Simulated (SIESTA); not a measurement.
An input for SIESTA 5.4.2 (BaScIn):

The input BaScIn.fdf:

```
SystemName                      BaScIn
SystemLabel                     BaScIn
NumberOfSpecies                 3
NumberOfAtoms                   3
%block ChemicalSpeciesLabel
  1  56 Ba
  2  21 Sc
  3  49 In
%endblock ChemicalSpeciesLabel

UseStructFile                   true

%block kgrid.MonkhorstPack
    8   0   0  0.0
    0   8   0  0.0
    0   0   8  0.0
%endblock kgrid.MonkhorstPack
XC.Functional                   GGA
XC.Authors                      AM05
PAO.BasisSize                   TZ
PAO.EnergyShift                 0.01 Ry
Mesh.Cutoff                     800 Ry
OccupationFunction              FD
ElectronicTemperature           0.05 eV
MaxSCFIterations                120
SCF.MustConverge                false
SCF.Mixer.Method                Pulay
SCF.Mixer.Weight                0.25
SCF.Mixer.History               8
SCF.DM.Tolerance                5.0e-05
SCF.H.Tolerance                 1.0e-03 eV
WriteForces                     true
Charge.Mulliken                 end
BandLinesScale                  ReciprocalLatticeVectors
%block BandLines
    1    0.000000   0.000000   0.000000  \Gamma
   13    0.500000   0.000000   0.000000  L
    8    0.500000   0.182671  -0.182671  B1
    1    0.817329   0.500000   0.182671  B
   14    0.500000   0.500000   0.500000  Z
    6    0.000000   0.000000   0.000000  \Gamma
   15    0.341336   0.000000  -0.341336  X
    1    0.658664   0.341336   0.000000  Q
    7    0.500000   0.500000   0.000000  F
    2    0.658664   0.658664   0.182671  P1
   12    0.500000   0.500000   0.500000  Z
    1    0.500000   0.000000   0.000000  L
    4    0.817329   0.341336   0.341336  P
%endblock BandLines
```

BaScIn.STRUCT_IN

```
   1.9973396500     1.1531645800     7.4425266700
  -1.9973396500     1.1531645800     7.4425266700
   0.0000000000    -2.3063291700     7.4425266700
3
1  56    0.2845620000     0.2726430000     0.2504000000
2  21    0.7411380000     0.7263240000     0.7373730000
3  49    1.0069540000     0.9827820000     1.0040960000
```

Potentials or basis: SG15 1.2 (PBE files) or PseudoDojo by element, TZ (energy shift 0.01 Ry).

Launch:

```sh
$ siesta BaScIn.fdf > BaScIn.out 2>&1
```

**Question.** What does the program do with it?

**Answer.** The run stopped without a result. It printed:

BaScIn.out:

```text
Version         : 5.4.2

                           ***********************
                           *  WELCOME TO SIESTA  *
                           ***********************

 NOTE: Siesta V5 introduces some new defaults for basis-set generation
 NOTE: which might lead to slightly different numerical results.
 NOTE: Please see the manual for full details and compatibility measures.

[... 149 lines left out ...]

atom: SANKEY-TYPE ORBITALS:
atom: Selected multiple-zeta basis: split

SPLIT: Orbitals with angular momentum L= 0

SPLIT: Basis orbitals for state 5s
 EGOFV: ERROR: Too many iterations. Stopping.
 Z=10.  L= 0  NNODE= 1  E=-13868.68677  DE=         NaN
stopping program
Stopping Program from Node:    0
stopping program
Stopping Program from Node:    0
```

Among its messages:

```text
xc_check: WARNING: Pseudopotential generated with GGA PBE functional
```

The AM05 band structure behind this (3 atoms in its input) lasted 0.59 s of wall time on one thread of AMD EPYC 7B13 (Zen 3). The host was shared with other jobs.
